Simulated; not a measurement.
# BaBiO3: the cost of one run

Method: DFT PBE, scalar-relativistic, plane waves, PAW.

### 1 The starting structure

Symmetry: Fm-3m, No. 225, cubic system. The conventional cell has a = 8.776 Å, b = 8.776 Å, c = 8.776 Å, α = 90.00°, β = 90.00°, γ = 90.00°. Around Ba (site symmetry -43m) lie 12 O at 3.10 Å. Bi (site symmetry m-3m) is surrounded by 6 O at 2.29 Å. Bi (site symmetry m-3m) has 6 O at 2.10 Å as nearest neighbours. O (site symmetry 4mm) is surrounded by 2 Bi at 2.10 to 2.29 Å.

As a file:

```
Ba Bi O
1.0
     0.00000    4.38793    4.38793
     4.38793    0.00000    4.38793
     4.38793    4.38793    0.00000
Ba Bi O
2 2 6
Direct
  0.25000 0.25000 0.25000
  0.75000 0.75000 0.75000
  0.00000 0.00000 0.00000
  0.50000 0.50000 0.50000
  0.73930 0.26070 0.26070
  0.26070 0.73930 0.26070
  0.26070 0.73930 0.73930
  0.73930 0.26070 0.73930
  0.26070 0.26070 0.73930
  0.73930 0.73930 0.26070
```

Source of the structure: the Crystallography Open Database.

(A quick probe on a coarse mesh, which set the mesh and smearing, is not shown.)

### 3 Rough relaxation on the coarse mesh

The input, input.yaml:

```yaml
crystal:
  lattice:
    - [0.0, 4.38793, 4.38793]
    - [4.38793, 0.0, 4.38793]
    - [4.38793, 4.38793, 0.0]
  atoms:
    - { symbol: Ba, position: [0.25, 0.25, 0.25] }
    - { symbol: Ba, position: [0.75, 0.75, 0.75] }
    - { symbol: Bi, position: [0.0, 0.0, 0.0] }
    - { symbol: Bi, position: [0.5, 0.5, 0.5] }
    - { symbol: O, position: [0.7393, 0.2607, 0.2607] }
    - { symbol: O, position: [0.2607, 0.7393, 0.2607] }
    - { symbol: O, position: [0.2607, 0.7393, 0.7393] }
    - { symbol: O, position: [0.7393, 0.2607, 0.7393] }
    - { symbol: O, position: [0.2607, 0.2607, 0.7393] }
    - { symbol: O, position: [0.7393, 0.7393, 0.2607] }
basis:
  ecutwfc: 420
kpoints:
  mp_grid: { grid: [4, 4, 4] }
hamiltonian:
  xc: pbe
scf:
  occupations: { method: gaussian, width: 0.1 }
output:
  forces: true
  stress: true
  eigenvalues: true
relax:
  adjacent_minimum: "off"
  f_tol: 0.05
  max_steps: 80
  cell: { stress_tol: 0.5 }
```

On the command line:

```bash
dft run input.yaml --threads 4 --pin off --max-ram 12288MiB --backend cpu --events-out ev --progress --plain --runs-dir out
```

What time and memory should one allow on 4 threads of an Arm CPU, shared host?

About 14 s, with a peak of 0.6 GiB.
